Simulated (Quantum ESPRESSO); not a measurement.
# AlN(10-10), stepped through the number of layers, part 2 of 10

What law, if any, do the results for AlN(10-10) follow against the number of layers?

Quantum ESPRESSO 7.5; plane-wave DFT, PBE, GBRV ultrasoft pseudopotentials.

So far. Step 2 (Relaxing cell and ions of the reference):  The last row is no step: it is a fresh SCF in the final cell with a new plane-wave basis, -0 meV from the row before.

**3. Self-consistent run of the reference**

A bulk run at that cell gives the reference energy and levels.

ref.bulk.in

```
&control
  prefix = 'ref.bulk'
  outdir = './out'
  pseudo_dir = './pseudo'
  calculation = 'scf'
  tprnfor = .true.
/
&system
  ibrav = 0
  nat = 8
  ntyp = 2
  ecutwfc = 40
  ecutrho = 200
  occupations = 'smearing'
  smearing = 'fd'
  degauss = 0.002
  nbnd = 20
/
&electrons
  conv_thr = 1e-09
  mixing_beta = 0.4
  electron_maxstep = 120
/
ATOMIC_SPECIES
  Al  26.9815  al_pbe_v1.uspp.F.UPF
  N   14.0070  n_pbe_v1.2.uspp.F.UPF
CELL_PARAMETERS angstrom
  3.13182983500000 0.00000000000000 0.00000000000000
  0.00000000000000 5.02319053700000 0.00000000000000
  0.00000000000000 0.00000000000000 5.42440406500000
ATOMIC_POSITIONS crystal
  Al  0.500000000000 0.500312184600 0.166666232300
  N   0.500000000000 0.881687815300 0.166669306500
  Al  0.000000000000 0.000312184500 0.333333767800
  N   0.000000000000 0.381687816400 0.333330694200
  Al  0.000000000000 0.500312183900 0.666666232600
  N   0.000000000000 0.881687815300 0.666669305800
  Al  0.500000000000 0.000312184100 0.833333767400
  N   0.500000000000 0.381687815700 0.833330693500
K_POINTS automatic
  7 5 4 0 0 0
```

Started as:

```bash
$ OMP_NUM_THREADS=1 mpirun -n 4 pw.x -nk 4 -in ref.bulk.in > ref.bulk.out
```

Log:

```text
[banner, memory and clock lines left out]
Program PWSCF v.7.5 starts
[citation notice left out]

[...]
Message from routine setup:
[...]
bravais-lattice index     =            0
     lattice parameter (alat)  =       5.9183  a.u.
     unit-cell volume          =     575.8726 (a.u.)^3
     number of atoms/cell      =            8
     number of atomic types    =            2
     number of electrons       =        32.00
     number of Kohn-Sham states=           20
     kinetic-energy cutoff     =      40.0000  Ry
     charge density cutoff     =     200.0000  Ry
     scf convergence threshold =      1.0E-09
     mixing beta               =       0.4000
     number of iterations used =            8  plain     mixing
     Exchange-correlation= SLA  PW   PBE  PBE
                           (   1   4   3   4   0   0   0)

[...]
PseudoPot. # 1 for Al read from file:
     ./pseudo/al_pbe_v1.uspp.F.UPF
     Pseudo is Ultrasoft + core correction, Zval =  3.0
     Generated by new atomic code, or converted to UPF format
     Using radial grid of  893 points,  3 beta functions with:
                l(1) =   0
                l(2) =   1
                l(3) =   2
     Q(r) pseudized with  8 coefficients,  rinner =    0.900   0.900   0.900
                                                       0.900   0.900

     PseudoPot. # 2 for N  read from file:
     ./pseudo/n_pbe_v1.2.uspp.F.UPF
     Pseudo is Ultrasoft + core correction, Zval =  5.0
     Generated by new atomic code, or converted to UPF format
     Using radial grid of  729 points,  4 beta functions with:
                l(1) =   0
                l(2) =   0
                l(3) =   1
                l(4) =   1
     Q(r) pseudized with  8 coefficients,  rinner =    0.900   0.900   0.900

     atomic species   valence    mass     pseudopotential
     Al                3.00    26.98150     Al( 1.00)
     N                 5.00    14.00700     N ( 1.00)

      2 Sym. Ops. (no inversion) found

[...]
number of k points=    44  Fermi-Dirac smearing, width (Ry)=  0.0020
[...]
Dense  grid:    27515 G-vectors     FFT dimensions: (  27,  45,  48)

     Smooth grid:    19701 G-vectors     FFT dimensions: (  24,  40,  45)

     Initial potential from superposition of free atoms

     starting charge      31.9901, renormalised to      32.0000
     Starting wfcs are   32 randomized atomic wfcs

     per-process dynamical memory:    31.0 Mb

     Self-consistent Calculation

     iteration #  1     ecut=    40.00 Ry     beta= 0.40
     Davidson diagonalization with overlap
     ethr =  1.00E-02,  avg # of iterations =  2.8

     total energy              =    -107.68239620 Ry
     estimated scf accuracy    <       2.39796798 Ry

     iteration #  2     ecut=    40.00 Ry     beta= 0.40
[...]
total energy              =    -108.20095633 Ry
     estimated scf accuracy    <       0.06497780 Ry

     iteration #  3     ecut=    40.00 Ry     beta= 0.40
[...]
total energy              =    -108.20087279 Ry
     estimated scf accuracy    <       0.02461734 Ry

     iteration #  4     ecut=    40.00 Ry     beta= 0.40
[...]
total energy              =    -108.20241931 Ry
     estimated scf accuracy    <       0.00594721 Ry

     iteration #  5     ecut=    40.00 Ry     beta= 0.40
[...]
total energy              =    -108.20285283 Ry
     estimated scf accuracy    <       0.00028434 Ry

     iteration #  6     ecut=    40.00 Ry     beta= 0.40
[...]
total energy              =    -108.20301947 Ry
     estimated scf accuracy    <       0.00024879 Ry

[...]
iteration #  9     ecut=    40.00 Ry     beta= 0.40
[...]
total energy              =    -108.20301303 Ry
     estimated scf accuracy    <       0.00000032 Ry

     iteration # 10     ecut=    40.00 Ry     beta= 0.40
[...]
total energy              =    -108.20301301 Ry
     estimated scf accuracy    <       0.00000014 Ry

     iteration # 11     ecut=    40.00 Ry     beta= 0.40
[...]
total energy              =    -108.20301304 Ry
     estimated scf accuracy    <          1.5E-09 Ry

     iteration # 12     ecut=    40.00 Ry     beta= 0.40
[...]
End of self-consistent calculation

          k = 0.0000 0.0000 0.0000 (  2473 PWs)   bands (ev):

    -8.1926  -6.2586  -6.0886  -5.5783   0.9594   1.5004   2.7594   3.5809
     4.8223   5.1420   6.0562   6.0564   6.2146   6.7144   6.7145   6.9078
    10.9171  12.6402  12.6627  13.3557

          k = 0.0000 0.0000 0.1443 (  2439 PWs)   bands (ev):

    -7.9983  -6.7233  -5.9799  -5.5380   1.1925   2.0459   2.8394   3.2666
     4.9650   5.1917   5.7680   5.8143   5.8850   6.2986   6.6709   6.8151
    11.7520  12.8922  13.1690  14.0882

[...]
the Fermi energy is     9.3969 ev

!    total energy              =    -108.20301304 Ry
     estimated scf accuracy    <          3.2E-10 Ry
     smearing contrib. (-TS)   =       0.00000000 Ry
     internal energy E=F+TS    =    -108.20301304 Ry

     The total energy is F=E-TS. E is the sum of the following terms:
     one-electron contribution =      -5.27534542 Ry
     hartree contribution      =      22.96793895 Ry
     xc contribution           =     -39.51232958 Ry
     ewald contribution        =     -86.38327698 Ry

     convergence has been achieved in  12 iterations

     Forces acting on atoms (cartesian axes, Ry/au):

     atom    1 type  1   force =     0.00000000   -0.00005297   -0.00003829
     atom    2 type  2   force =     0.00000000   -0.00004104    0.00000951
     atom    3 type  1   force =     0.00000000    0.00009261    0.00004290
     atom    4 type  2   force =     0.00000000   -0.00000067   -0.00001317
     atom    5 type  1   force =     0.00000000   -0.00004880   -0.00004225
     atom    6 type  2   force =     0.00000000   -0.00003861    0.00001253
     atom    7 type  1   force =     0.00000000    0.00009244    0.00003929
     atom    8 type  2   force =     0.00000000   -0.00000296   -0.00001053

     Total force =     0.000181     Total SCF correction =     0.000004

[...]
```

It took 12 s on 4 MPI ranks of Arm Neoverse V1, shared host; peak memory 0.29 GiB.

Read from the output:

| Item | Value |
| --- | --- |
| free energy | -1472.1770 eV |
| valence top, on the run's zero | 6.908 eV |
| conduction bottom, on the run's zero | 10.92 eV |
| gap by band count | 4.009 eV |

**4. Relaxing the ions, 2 layers**

What the set-up leaves free in this member is relaxed.

m0.relax.in

```
&control
  prefix = 'm0.relax'
  outdir = './out'
  pseudo_dir = './pseudo'
  nstep = 90
  forc_conv_thr = 6e-05
  calculation = 'relax'
  etot_conv_thr = 1e-07
/
&system
  ibrav = 0
  nat = 8
  ntyp = 2
  ecutwfc = 40
  ecutrho = 200
  occupations = 'fixed'
/
&electrons
  conv_thr = 1e-10
  mixing_beta = 0.4
  electron_maxstep = 120
/
&ions
/
ATOMIC_SPECIES
  Al  26.9815  al_pbe_v1.uspp.F.UPF
  N   14.0070  n_pbe_v1.2.uspp.F.UPF
CELL_PARAMETERS angstrom
  3.13182983500000 0.00000000000000 0.00000000000000
  0.00000000000000 5.02319053700000 0.00000000000000
  0.00000000000000 0.00000000000000 19.62537428171616
ATOMIC_POSITIONS crystal
  Al  0.500000000000 0.500000000000 0.407867505496
  N   0.500000000000 0.882000000000 0.407867505496
  Al  0.000000000000 0.000000000000 0.453933752734
  N   0.000000000000 0.382000000000 0.453933752734
  Al  0.000000000000 0.500000000000 0.546066247266
  N   0.000000000000 0.882000000000 0.546066247266
  Al  0.500000000000 0.000000000000 0.592132494504
  N   0.500000000000 0.382000000000 0.592132494504
K_POINTS automatic
  6 4 1 0 0 0
```

Started as:

```bash
$ OMP_NUM_THREADS=1 mpirun -n 4 pw.x -nk 2 -in m0.relax.in > m0.relax.out
```

Log:

```text
[banner, memory and clock lines left out]
Program PWSCF v.7.5 starts
[citation notice left out]

[...]
Message from routine setup:
[...]
bravais-lattice index     =            0
     lattice parameter (alat)  =       5.9183  a.u.
     unit-cell volume          =    2083.4945 (a.u.)^3
     number of atoms/cell      =            8
     number of atomic types    =            2
     number of electrons       =        32.00
     number of Kohn-Sham states=           16
     kinetic-energy cutoff     =      40.0000  Ry
     charge density cutoff     =     200.0000  Ry
     scf convergence threshold =      1.0E-10
     mixing beta               =       0.4000
     number of iterations used =            8  plain     mixing
     energy convergence thresh.=      1.0E-07
     force convergence thresh. =      6.0E-05
     Exchange-correlation= SLA  PW   PBE  PBE
                           (   1   4   3   4   0   0   0)
     nstep                     =           90

[...]
PseudoPot. # 1 for Al read from file:
     ./pseudo/al_pbe_v1.uspp.F.UPF
     Pseudo is Ultrasoft + core correction, Zval =  3.0
     Generated by new atomic code, or converted to UPF format
     Using radial grid of  893 points,  3 beta functions with:
                l(1) =   0
                l(2) =   1
                l(3) =   2
     Q(r) pseudized with  8 coefficients,  rinner =    0.900   0.900   0.900
                                                       0.900   0.900

     PseudoPot. # 2 for N  read from file:
     ./pseudo/n_pbe_v1.2.uspp.F.UPF
     Pseudo is Ultrasoft + core correction, Zval =  5.0
     Generated by new atomic code, or converted to UPF format
     Using radial grid of  729 points,  4 beta functions with:
                l(1) =   0
                l(2) =   0
                l(3) =   1
                l(4) =   1
     Q(r) pseudized with  8 coefficients,  rinner =    0.900   0.900   0.900

     atomic species   valence    mass     pseudopotential
     Al                3.00    26.98150     Al( 1.00)
     N                 5.00    14.00700     N ( 1.00)

      4 Sym. Ops. (no inversion) found ( 2 have fractional translation)

[...]
number of k points=    12
[...]
Dense  grid:    99591 G-vectors     FFT dimensions: (  27,  48, 180)

     Smooth grid:    71185 G-vectors     FFT dimensions: (  24,  40, 150)

     Initial potential from superposition of free atoms

     starting charge      31.9901, renormalised to      32.0000

     negative rho (up, down):  2.454E-04 0.000E+00
     Starting wfcs are   32 randomized atomic wfcs

     per-process dynamical memory:    51.5 Mb

     Self-consistent Calculation

     iteration #  1     ecut=    40.00 Ry     beta= 0.40
     Davidson diagonalization with overlap
     ethr =  1.00E-02,  avg # of iterations =  2.0

     negative rho (up, down):  2.589E-04 0.000E+00

     total energy              =    -107.00667592 Ry
     estimated scf accuracy    <       3.36286124 Ry

     iteration #  2     ecut=    40.00 Ry     beta= 0.40
[...]
negative rho (up, down):  3.727E-04 0.000E+00

[...]
total energy              =    -107.81613655 Ry
     estimated scf accuracy    <       0.16102128 Ry

     iteration #  3     ecut=    40.00 Ry     beta= 0.40
[...]
negative rho (up, down):  4.513E-04 0.000E+00

[...]
total energy              =    -107.80974767 Ry
     estimated scf accuracy    <       0.06343850 Ry

     iteration #  4     ecut=    40.00 Ry     beta= 0.40
[...]
negative rho (up, down):  5.163E-04 0.000E+00

[...]
total energy              =    -107.82868088 Ry
     estimated scf accuracy    <       0.03024132 Ry

     iteration #  5     ecut=    40.00 Ry     beta= 0.40
[...]
negative rho (up, down):  5.750E-04 0.000E+00

[...]
total energy              =    -107.82373986 Ry
     estimated scf accuracy    <       0.01235719 Ry

     iteration #  6     ecut=    40.00 Ry     beta= 0.40
[...]
negative rho (up, down):  5.823E-04 0.000E+00

[...]
total energy              =    -107.82815629 Ry
     estimated scf accuracy    <       0.00357145 Ry

[...]
iteration # 14     ecut=    40.00 Ry     beta= 0.40
[...]
negative rho (up, down):  6.034E-04 0.000E+00

[...]
total energy              =    -107.82811994 Ry
     estimated scf accuracy    <       0.00000011 Ry

     iteration # 15     ecut=    40.00 Ry     beta= 0.40
[...]
negative rho (up, down):  6.036E-04 0.000E+00

[...]
total energy              =    -107.82811997 Ry
     estimated scf accuracy    <          4.6E-09 Ry

     iteration # 16     ecut=    40.00 Ry     beta= 0.40
[...]
negative rho (up, down):  6.037E-04 0.000E+00

[...]
total energy              =    -107.82811997 Ry
     estimated scf accuracy    <          2.5E-09 Ry

     iteration # 17     ecut=    40.00 Ry     beta= 0.40
[...]
negative rho (up, down):  6.039E-04 0.000E+00

[...]
End of self-consistent calculation

          k = 0.0000 0.0000 0.0000 (  8879 PWs)   bands (ev):

   -16.6505 -15.6122 -13.9976 -13.5522  -7.2734  -6.7362  -5.6298  -5.2741
    -3.8291  -3.3262  -3.2532  -2.3448  -2.0703  -1.7082  -1.5224  -1.4561

          k = 0.0000 0.1559 0.0000 (  8863 PWs)   bands (ev):

   -16.4618 -15.6569 -14.1569 -13.7442  -6.9277  -6.6536  -5.7921  -4.7557
    -3.7091  -3.3160  -3.2759  -3.0483  -2.0599  -1.7801  -1.6997  -1.5711

[...]
highest occupied level (ev):    -1.4561

!    total energy              =    -107.82811997 Ry
     estimated scf accuracy    <          6.0E-11 Ry

     The total energy is the sum of the following terms:
     one-electron contribution =    -773.38699311 Ry
     hartree contribution      =     396.76788139 Ry
     xc contribution           =     -38.93336203 Ry
     ewald contribution        =     307.72435378 Ry

     convergence has been achieved in  17 iterations

     negative rho (up, down):  6.039E-04 0.000E+00

     Forces acting on atoms (cartesian axes, Ry/au):

     atom    1 type  1   force =     0.00000000    0.06964694    0.08004198
     atom    2 type  2   force =     0.00000000   -0.03312354    0.02240371
     atom    3 type  1   force =     0.00000000   -0.02349780   -0.07111948
     atom    4 type  2   force =     0.00000000   -0.01302560   -0.06763219
     atom    5 type  1   force =     0.00000000   -0.02349780    0.07111948
     atom    6 type  2   force =     0.00000000   -0.01302560    0.06763219
     atom    7 type  1   force =     0.00000000    0.06964694   -0.08004198
     atom    8 type  2   force =     0.00000000   -0.03312354   -0.02240371

     Total force =     0.215455     Total SCF correction =     0.000013

     BFGS Geometry Optimization
     Energy error            =      4.6E-02 Ry
     Gradient error          =      8.0E-02 Ry/Bohr

     number of scf cycles    =   1
     number of bfgs steps    =   0

     energy             new  =    -107.8281199698 Ry

     new trust radius        =       0.1061009636 bohr
     new conv_thr            =            1.0E-10 Ry

ATOMIC_POSITIONS (crystal)
Al               0.5000000000        0.5073370848        0.4100257517
N                0.5000000000        0.8785105398        0.4084715975
Al               0.0000000000       -0.0024754189        0.4520160921
N                0.0000000000        0.3806277943        0.4521101232
Al               0.0000000000        0.4975245811        0.5479839079
N                0.0000000000        0.8806277943        0.5478898768
Al               0.5000000000        0.0073370848        0.5899742483
N                0.5000000000        0.3785105398        0.5915284025

[...]
NEW-OLD atomic charge density approx. for the potential

     negative rho (up, down):  7.922E-04 0.000E+00

     per-process dynamical memory:    78.4 Mb

[...]
!    total energy              =    -107.86743897 Ry
[...]
Total force =     0.151349     Total SCF correction =     0.000010
[...]
number of bfgs steps    =   1
[...]
energy             new  =    -107.8674389704 Ry
[...]
new trust radius        =       0.1167110599 bohr
[...]
!    total energy              =    -107.89289285 Ry
[...]
Total force =     0.092970     Total SCF correction =     0.000004
[...]
number of bfgs steps    =   2
[...]
energy             new  =    -107.8928928457 Ry
[...]
new trust radius        =       0.1750665899 bohr
[...]
!    total energy              =    -107.90924289 Ry
[...]
Total force =     0.063530     Total SCF correction =     0.000004
[...]
number of bfgs steps    =   3
[...]
energy             new  =    -107.9092428900 Ry
[...]
new trust radius        =       0.0803438938 bohr
[...]
!    total energy              =    -107.91359103 Ry
[...]
Total force =     0.040167     Total SCF correction =     0.000009
[...]
number of bfgs steps    =   4
[...]
energy             new  =    -107.9135910294 Ry
[...]
new trust radius        =       0.0817270348 bohr
[...]
!    total energy              =    -107.91607263 Ry
[...]
Total force =     0.028327     Total SCF correction =     0.000005
[...]
number of bfgs steps    =   5
[...]
energy             new  =    -107.9160726254 Ry
[...]
new trust radius        =       0.0457042583 bohr
[...]
!    total energy              =    -107.91722825 Ry
[...]
Total force =     0.025950     Total SCF correction =     0.000003
[...]
number of bfgs steps    =   6
[...]
energy             new  =    -107.9172282490 Ry
[...]
new trust radius        =       0.0502746841 bohr
[...]
!    total energy              =    -107.91847879 Ry
[...]
Total force =     0.020400     Total SCF correction =     0.000004
[...]
number of bfgs steps    =   7
[...]
energy             new  =    -107.9184787948 Ry
[...]
new trust radius        =       0.0465509280 bohr
[...]
!    total energy              =    -107.91908662 Ry
[...]
Total force =     0.011999     Total SCF correction =     0.000012
[...]
number of bfgs steps    =   8
[...]
energy             new  =    -107.9190866229 Ry
[...]
new trust radius        =       0.0157552644 bohr
[...]
!    total energy              =    -107.91925292 Ry
[...]
Total force =     0.007977     Total SCF correction =     0.000003
[...]
number of bfgs steps    =   9
[...]
energy             new  =    -107.9192529161 Ry
[...]
new trust radius        =       0.0092468117 bohr
[...]
!    total energy              =    -107.91934687 Ry
[...]
Total force =     0.006082     Total SCF correction =     0.000008
[...]
number of bfgs steps    =  10
[...]
energy             new  =    -107.9193468718 Ry
[...]
new trust radius        =       0.0099045116 bohr
[...]
Self-consistent Calculation

     iteration #  1     ecut=    40.00 Ry     beta= 0.40
     Davidson diagonalization with overlap
     ethr =  1.00E-06,  avg # of iterations =  3.0

     negative rho (up, down):  7.036E-04 0.000E+00

     total energy              =    -107.91939798 Ry
     estimated scf accuracy    <       0.00003468 Ry

[...]
iteration # 10     ecut=    40.00 Ry     beta= 0.40
[...]
negative rho (up, down):  7.036E-04 0.000E+00

[...]
End of self-consistent calculation

          k = 0.0000 0.0000 0.0000 (  8879 PWs)   bands (ev):

   -17.1438 -16.0177 -14.8966 -14.3755  -7.9275  -6.7028  -6.2595  -4.9389
    -4.5427  -3.9003  -3.4601  -2.9005  -2.8128  -2.7121  -2.5934  -2.1702

          k = 0.0000 0.1559 0.0000 (  8863 PWs)   bands (ev):

   -16.9353 -16.0047 -15.1218 -14.5930  -7.2904  -6.9617  -5.5561  -5.3051
    -4.4100  -3.9088  -3.7466  -3.2586  -2.9846  -2.7571  -2.7162  -2.1982

[...]
highest occupied level (ev):    -2.0728

!    total energy              =    -107.91940185 Ry
     estimated scf accuracy    <          5.0E-12 Ry

     The total energy is the sum of the following terms:
     one-electron contribution =    -796.81282445 Ry
     hartree contribution      =     408.09436144 Ry
     xc contribution           =     -39.36952684 Ry
     ewald contribution        =     320.16858800 Ry

     convergence has been achieved in  10 iterations

     negative rho (up, down):  7.036E-04 0.000E+00

     Forces acting on atoms (cartesian axes, Ry/au):

     atom    1 type  1   force =     0.00000000   -0.00056257    0.00093066
     atom    2 type  2   force =     0.00000000    0.00061260   -0.00225287
     atom    3 type  1   force =     0.00000000    0.00110507   -0.00059940
     atom    4 type  2   force =     0.00000000
```

It took 3.4 min on 4 MPI ranks; peak memory 0.42 GiB.

Relaxation path:

```csv
step,energy less that of the first step (eV),largest force (eV/Å)
1,0.0000,2.7280
2,-0.5350,2.1583
3,-0.8813,1.4426
4,-1.1037,0.9520
5,-1.1629,0.5221
6,-1.1967,0.4521
7,-1.2124,0.4268
8,-1.2294,0.2890
9,-1.2377,0.1494
10,-1.2399,0.1138
11,-1.2412,0.0975
12,-1.2420,0.0600
13,-1.2424,0.0462
14,-1.2426,0.0447
15,-1.2428,0.0393
16,-1.2430,0.0296
17,-1.2431,0.0146
18,-1.2431,0.0037
19,-1.2431,0.0005
20,-1.2431,0.0000
```

The atoms that moved most (Å):

```
atom     dx      dy      dz  length
 Al7  0.000   0.115  -0.322   0.341
 Al1  0.000   0.115   0.322   0.341
 Al3  0.000  -0.016  -0.165   0.166
 Al5  0.000  -0.016   0.165   0.166
  N8  0.000  -0.046  -0.048   0.067
  N2  0.000  -0.046   0.048   0.067
  N6  0.000  -0.052   0.020   0.056
  N4  0.000  -0.052  -0.020   0.056
```

The relaxation lowers the energy by 155 meV an atom.

This step gave:

* free energy: -1468.3194 eV
* valence top, on the run's zero: -2.114 eV

[end of part 2 of 10]

[Logs are printed without paths, hosts, clocks, repeated set-up lines and the standing remarks that a program may print on its own settings, such as how far it seeks lower states.]

[Hosts, paths, dates, database ids (printed as entryN), source tags and the programs' standing remarks are cut or masked in the printed files.]

[Maps of the electrostatic potential energy from the unnamed code leave out the sawtooth potential of an applied field or a dipole correction, so their vacuum need not be flat; planar profiles and work functions include it.]
